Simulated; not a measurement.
Crystals in the rock-salt structure, computed with PBE (plane-wave DFT, scalar-relativistic, harmonic phonons, no LO–TO term at Γ; fixed occupations; no spin; PAW, where unfrozen means all-electron datasets; each on its own modest k mesh, which can be coarse for ε∞).

| crystal | cell | k mesh | potentials | phonons by | Å³/atom | top Γ mode (cm⁻¹) | lowest mode at X = [0.5, 0, 0.5] (cm⁻¹) | top mode at X = [0.5, 0, 0.5] (cm⁻¹) | mean ε∞ | mean Born charge of the element in brackets (e) |
| --- | --- | --- | --- | --- | --- | --- | --- | --- | --- | --- |
| LiH [Li] | relaxed | 6×6×6 | unfrozen PAW | linear response | 8.05 | 580 | 313 | 1032 | 4.23 | 1.02 |
| MgO [Mg] | relaxed | 6×6×6 | unfrozen PAW | linear response | 9.63 | ? | ? | ? | ? | ? |
| KH [K] | typed | 6×6×6 | unfrozen PAW | linear response | 23.15 | 433 | 87 | 640 | 2.72 | 0.99 |
| KCl [K] | relaxed | 6×6×6 | unfrozen PAW | linear response | 32.47 | 126 | 60 | 136 | 2.28 | 1.13 |
| BaS [Ba] | relaxed | 6×6×6 | unfrozen PAW | linear response | 33.21 | 135 | 64 | 169 | 4.73 | 2.60 |

(1) Estimate the entries marked ?.

Answers

(1) MgO: top Γ mode (cm⁻¹) 365, lowest mode at X = [0.5, 0, 0.5] (cm⁻¹) 279, top mode at X = [0.5, 0, 0.5] (cm⁻¹) 526, mean ε∞ 3.24, mean Born charge of the element in brackets (e) 2.00.
